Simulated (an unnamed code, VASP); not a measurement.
Two plane-wave programs on GaPH2

```
CELL_PARAMETERS angstrom
4.14932 0.00000 0.00000
-2.07466 3.59341 0.00000
0.00000 0.00000 32.00000
ATOMIC_POSITIONS crystal
Ga 0.33333 0.66667 0.51093
P 0.66667 0.33333 0.48926
H 0.33333 0.66667 0.55976
H 0.66667 0.33333 0.44475
```

Change from the starting cell: biaxial strain +0.070, atoms relaxed.

Alike in both runs: functional PBE; dispersion D3(BJ); k mesh 9 × 9 × 1; occupations gaussian, width 0.02 eV; no spin polarisation.

The unnamed code relaxed the structure, and its values are those at the end. VASP's run is a single point on that final structure, the one shown.

|  | VASP | unnamed code |
| --- | --- | --- |
| version | VASP 6.6.1 | unnamed code |
| potentials or method | VASP PAW PBE potentials, release 64 (Ga_d, P, H) | scalar-relativistic, plane waves, PAW |
| plane-wave cutoff (eV) | 520 | 420 |
| valence electrons in the cell | 20 | 20 |

```tsv
	VASP	unnamed code	unnamed code less VASP
gap on the k mesh at the Fermi level (eV)	1.66	1.67	+0.013
least direct gap on the mesh (eV)	1.66	1.67	+0.013
rms of the force components (eV/Å)	0.017	0.003	-0.0139
```

The unnamed code warned: «stress_scf_threshold_loose».
